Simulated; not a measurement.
**Run, V3Co**

input.yaml

```yaml
crystal:
  lattice:
    - [4.758118, 0.0, 0.0]
    - [0.0, 4.758118, 0.0]
    - [0.0, 0.0, 4.758118]
  atoms:
    - { symbol: V, position: [0.25, 0.0, 0.5] }
    - { symbol: V, position: [0.5, 0.75, 0.0] }
    - { symbol: V, position: [0.75, 0.0, 0.5] }
    - { symbol: V, position: [0.5, 0.25, 0.0] }
    - { symbol: V, position: [0.0, 0.5, 0.75] }
    - { symbol: V, position: [0.0, 0.5, 0.25] }
    - { symbol: Co, position: [0.0, 0.0, 0.0] }
    - { symbol: Co, position: [0.5, 0.5, 0.5] }
  symmetry: { tolerance: 0.0003 }
kpoints:
  mp_grid: { grid: [7, 7, 7], shift: [0, 0, 0] }
  band_path:
    path:
      - [0.0, 0.0, 0.0]
      - [0.0, 0.5, 0.0]
      - [0.5, 0.5, 0.0]
      - [0.0, 0.0, 0.0]
      - [0.5, 0.5, 0.5]
      - [0.0, 0.5, 0.0]
      - [0.5, 0.5, 0.5]
      - [0.5, 0.5, 0.0]
    npoints: 8
magnetization:
  spin_polarized: false
scf:
  occupations: { method: gaussian, width: 0.0251 }
  lower_state_search: "off"
  max_iter: 200
hamiltonian:
  pseudopotentials: { kind: paw }
  xc: pbe
basis:
  ecutwfc: 420
  fft_grid_basis: typed
output:
  forces: true
  stress: true
  eigenvalues: true
  bader: true
  populations: true
  elf: true
  write_potential: true
  volumetric_format: npy
  dos:
    e_range: [-12, 8]
    de: 0.05
    projected: { site_lists: { Co: [Co], V: [V] } }
checkpoint:
  read: saved_state
```

The saved state is an earlier solution for the same cell, perhaps on another mesh. 

Output (shortened):

```
Pseudopotentials: kind: paw
Pseudopotential: V, paw, valence charge 13, recommended cutoff 420 eV (normal), V.paw
Pseudopotential: Co, paw, valence charge 17, recommended cutoff 420 eV (normal), Co.paw
Functional definition: PBE
  exchange = pbe_x(kappa = kappa, mu = beta*pi^2/3)
  correlation = pbe_c(beta = beta)
Crystal: 8 atoms, lattice volume = 107.722 Å³
Basis set: ecut = 420 eV, 2103 PW (Γ), exchange–correlation on 64×64×64 points (8 copies of the dense FFT grid, shifted against one another)
Bands: 68, of which v1, the nominal top of the filled ones, is band 56 counted from 1 (55 counted from 0)
Symmetry: 48 space group operations
Space group: Pm-3n (ITA 223), of the structure as read, at distance tolerance 1.4e-3 Å
k-points: 20 of 343
Initial density: read from a saved state, or passed on in memory by an earlier SCF of this step, an earlier step, the calling program or the single point that the run made first
Functional: x = pbe(κ = 0.804, μ = 0.2195), c = pbe(β = 0.0667)
Free energy (F): -27728.1028 eV
Harris-Foulkes:  -27728.1028 eV  (|F-HF|=3.30e-9)
Internal energy: -27728.0992 eV  (E = F + TS)
E sigma→0 (E₀):  -27728.1010 eV
Entropy (-TS):   -0.0036 eV (-0.445 meV/atom)
Fermi energy:    16.1888 eV
--- Per-component energies (eV) ---
  E_band       = -1497.1365
  E_kinetic    = 2916.3121
  E_local      = -11890.3720  (includes V_loc(G=0)·N_el)
  E_nonlocal   = 620.2963
  E_hartree    = 5203.0030
  E_xc         = -1099.3563
  E_vxc        = -1400.7010  (∫ρ·V_xc dr)
  E_paw        = -9697.1699  (= ΣΔE_a)
  E_vpaw       = -2148.6874  (= ΣTr[D̂ρ^β])
  E_aug_tail   = 0.0018  (compensation charges beyond the density's cutoff)
  E_ewald      = -13780.8143
  E_smearing   = -0.0036  (= −TS)
--- Stress (GPa, compression-positive) ---
      -12.7734       0.0000       0.0000
        0.0000     -12.7734       0.0000
        0.0000       0.0000     -12.7734
  P = ⅓ Tr σ = -12.7734 GPa (-127.734 kbar)
--- Löwdin populations: 8 sites ---
  site symbol       q [e]
     0      V     12.8411
     1      V     12.8411
     2      V     12.8411
     3      V     12.8411
     4      V     12.8411
     5      V     12.8411
     6     Co     16.7880
     7     Co     16.7880
  spilling = 0.0123 (of n_electrons = 112.0000)
--- Bader charges: 8 sites ---
  site symbol  charge [e]  shift [e]
     0      V      0.4615     0.0025
     1      V      0.4615     0.0025
     2      V      0.4615     0.0025
     3      V      0.4615     0.0025
     4      V      0.4615     0.0025
     5      V      0.4615     0.0025
     6     Co     -1.3844     0.0074
     7     Co     -1.3845     0.0074
```

Origin: a known structure type with other elements, at an estimated volume, so it need not be a known compound. Caveats: no spin polarisation, so a magnetic state may lie lower.

Timing: the run behind this (8 atoms in its input) needed 47 s of wall time on one thread (processor not recorded). The program was a development build.
